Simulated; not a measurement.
# Al started in the widest void in diamond, 65 atoms, charge 0

All numbers come from an electronic-structure code (PAW, plane waves, no spin–orbit coupling) at the single k point (¼, ¼, ¼) without its symmetry partners. The atoms were relaxed with PBEsol in a fixed cell; other functionals are single points on those atoms unless said otherwise. The valence top and gap of the host come from its small cell on a dense mesh, with the band extrema sought between the mesh points, lined up by the mean potential, PBEsol gap 4.03 eV.

Relaxed structure:

```xyz
65
Lattice="7.1076 0.0000 0.0000 0.0000 7.1076 0.0000 0.0000 0.0000 7.1076" Properties=species:S:1:pos:R:3 pbc="T T T"
C     0.0086    0.0092    0.0094
C     7.0691    7.0861    3.5624
C     7.0935    3.5615    7.0768
C     7.0962    3.5851    3.5140
C     3.5528    7.1038    0.0163
C     3.5961    7.0409    3.5969
C     3.5714    3.5923    7.0489
C     3.7093    3.7187    3.4243
C     0.9055    0.9052    0.9175
C     0.7630    0.7831    4.5430
C     0.8654    4.5125    0.8186
C     0.9024    4.4155    4.4260
C     4.4694    0.9073    0.8571
C     4.4584    0.8858    4.4457
C     4.4586    4.4751    0.8556
C     4.4689    4.4683    4.4270
C     1.7786    1.7721    7.1053
C     1.8491    1.3708    3.9359
C     1.7775    5.3493    7.0850
C     1.7807    5.3255    3.5549
C     5.3485    1.7849    7.0802
C     5.3357    1.7925    3.5326
C     5.3386    5.3500    7.0845
C     5.3473    5.3542    3.5420
C     2.6944    2.7231    0.7773
C     2.5472    2.4218    4.6761
C     2.6702    6.2457    0.8955
C     2.6775    6.1752    4.4805
C     6.2247    2.6784    0.8459
C     6.2261    2.6693    4.4178
C     6.2180    6.2470    0.8849
C     6.2130    6.2094    4.4390
C     1.7545    7.0845    1.8263
C     1.7555    7.0445    5.3902
C     1.7097    3.6798    1.6440
C     1.7517    3.4980    5.3472
C     5.3355    0.0289    1.7727
C     5.3353    7.1044    5.3316
C     5.3876    3.6027    1.7249
C     5.3369    3.5529    5.2989
C     2.5358    0.6370    2.9320
C     2.6756    0.8505    6.2602
C     2.6978    4.5429    2.6110
C     2.6689    4.4387    6.1912
C     6.2265    0.9104    2.6619
C     6.2143    0.8936    6.2266
C     6.2227    4.4845    2.6502
C     6.2180    4.4455    6.1927
C     7.0989    1.8103    1.7462
C     7.0659    1.7650    5.3437
C     7.0943    5.3573    1.7628
C     0.0081    5.3184    5.3189
C     3.7050    1.9056    1.5933
C     3.5931    1.7353    5.3939
C     3.5728    5.3820    1.7377
C     3.5530    5.3071    5.3293
C     0.7699    2.8199    2.5167
C     0.8603    2.6584    6.2285
C     0.8602    6.2035    2.6701
C     0.8866    6.1986    6.2437
C     4.5463    2.7444    2.5848
C     4.4663    2.6692    6.2030
C     4.4696    6.2360    2.6615
C     4.4383    6.2216    6.2160
Al    2.5311    2.5055    2.7990
```

Chemical potentials μ are those of reference phases of the elements at zero temperature by the same functional (the usual solids, diamond for C, grey Sn, and the molecules H2, N2, O2, F2, Cl2, Br2 and S8).

```
functional  E(defect) − E(host) − Σ nμ + q·E_VBM (eV)  monopole (eV)  alignment (eV)  formation energy at E_F = VBM (eV)  moment (μB)                         wall time, shared host
    PBEsol                                      18.29           0.00            0.00                               18.29          1.0  80 s on 7 threads of Neoverse-V2 (relaxation)
```

One k point and a cell of this size can leave errors of several tenths of an eV in such numbers.

The formation energy of 18.29 eV shows how poorly diamond accommodates interstitial aluminium. The atom stays near the void it started in but off centre, and the lattice does not merely stretch around it: several adjacent C–C contacts open well beyond bonding length. One displaced carbon keeps only three carbon neighbours, all at shortened distances, which suggests local rehybridisation towards sp² with some π bonding.

The cause is chiefly size. Aluminium's filled core and diffuse valence shell need far more room than the void offers, and the stiff sp³ network can provide it only by giving up strong C–C bonds. New Al–C bonding probably recovers part of that cost, but evidently not most of it.

The moment of 1.0 μB fits the odd electron count of neutral aluminium in a closed-shell host, but does not reveal whether the spin sits on aluminium or on the undercoordinated carbons. The energy makes equilibrium incorporation in this configuration implausible, while leaving open whether the neutral interstitial would act as a donor.
